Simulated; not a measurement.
Computed with DFT PBE, scalar-relativistic, plane waves, PAW. All cells share a 420 eV cutoff and Γ-centred k meshes spaced at most about 0.3 Å⁻¹ (about 0.25 or finer for metals, 2π included). No spin polarisation.

All energies are static (0 K, no zero-point motion).

Question: Order these relaxed structures of Si₄PI by energy, lowest first, with the energy over the lowest of them.
A.

```
Si P I
1.0
     6.21429    0.00000    0.00000
    -3.10714    5.38173    0.00000
     0.00000    0.00000    3.44999
Si P I
4 1 1
Direct
  0.33333 0.66667 0.00000
  0.67025 0.83512 0.50000
  0.16488 0.83512 0.50000
  0.16488 0.32975 0.50000
  0.00000 0.00000 0.00000
  0.66667 0.33333 0.00000
```

B.

```
Si P I
1.0
     0.00000    3.80234    3.80234
     3.80234    0.00000    3.80234
     3.80234    3.80234    0.00000
Si P I
4 1 1
Direct
  0.37340 0.37340 0.87979
  0.37340 0.87979 0.37340
  0.87979 0.37340 0.37340
  0.37340 0.37340 0.37340
  0.00000 0.00000 0.00000
  0.75000 0.75000 0.75000
```

Answer: A (0 meV/atom), B (387 meV/atom). Forms: A P-6m2; B F-43m. A holds Si–Si chains (shortest 2.50 Å); in B the shortest Si–Si distance is 2.65 Å, near bonding range too. Both come from invented guesses. The lowest form computed isn't among them: it has space group P4/mmm (No. 123), 20.2 Å³/atom and lies 59 meV/atom below the best shown. Even the lowest of the cells shown lies +0.49 eV/atom against the elements.

Spin–orbit coupling, which can matter for I, is left out. Cells relaxed within their symmetry can be saddle points. Some candidate types were left out of the draw beforehand, so a known form may be missing.
